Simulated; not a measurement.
Method: DFT PBE, scalar-relativistic, plane waves, PAW. All cells share a 420 eV cutoff and Γ-centred k meshes spaced at most about 0.3 Å⁻¹ (about 0.25 or finer for metals, 2π included). No spin polarisation.

Each guess is relaxed in cell and atoms at zero pressure, on a coarse mesh first where it starts far from rest and then on a converged one. The steps can't lower the symmetry of the start, but it can rise. Energies are static (0 K, no zero-point motion).

Two unrelaxed guesses for Mg3CdSe4:

A.

```
Mg Cd Se
1.0
     5.72884    0.00000    0.00000
     0.00000    5.72884    0.00000
     0.00000    0.00000    5.72884
Mg Cd Se
3 1 4
Direct
  0.50000 0.00000 0.00000
  0.00000 0.00000 0.50000
  0.00000 0.50000 0.00000
  0.50000 0.50000 0.50000
  0.00000 0.50000 0.50000
  0.50000 0.50000 0.00000
  0.00000 0.00000 0.00000
  0.50000 0.00000 0.50000
```

B.

```
Mg Cd Se
1.0
     5.72884    0.00000    0.00000
     0.00000    5.72884    0.00000
     0.00000    0.00000    5.72884
Mg Cd Se
3 1 4
Direct
  0.00000 0.50000 0.50000
  0.50000 0.00000 0.50000
  0.50000 0.50000 0.00000
  0.00000 0.00000 0.00000
  0.25000 0.25000 0.75000
  0.25000 0.75000 0.25000
  0.75000 0.25000 0.25000
  0.75000 0.75000 0.75000
```

**Question.** Where do they end, and which end is lower?

**Answer.** B ends lower, by 62 meV/atom. A: Pm-3m at 23.5 Å³/atom → Pm-3m at 21.7 Å³/atom; B: P-43m at 23.5 Å³/atom → P-43m at 27.6 Å³/atom. Counting Se atoms around Cd and Mg (those within 1.25 times the shortest such distance or 1.15 times the sum of covalent radii, 1.27 where that leaves under three), the end of A has Mg 6, Cd 6 and the end of B has Mg 4, Cd 4. End of A. Conventional cell: a = 5.581 Å. Mg has 6 Se at 2.79 Å; Cd is surrounded by 6 Se at 2.79 Å; Se on a site of symmetry 4/mmm has 2 Cd at 2.79 Å and 4 Mg at 2.79 Å; 1 more site not described. End of B. Conventional cell: a = 6.043 Å. Mg is surrounded by 4 Se at 2.60 Å; Cd has 4 Se at 2.68 Å; around Se lie 3 Mg at 2.60 Å and 1 Cd at 2.68 Å.

Ends held by symmetry can be saddle points. Neither end is the lowest form computed: that has Mg and Cd ordered on wurtzite sites, space group Pmn2_1 (No. 31) and lies 3 meV/atom below the better end. Some structure types and database cells were kept out of the candidates from the start, so a known form may be missing.
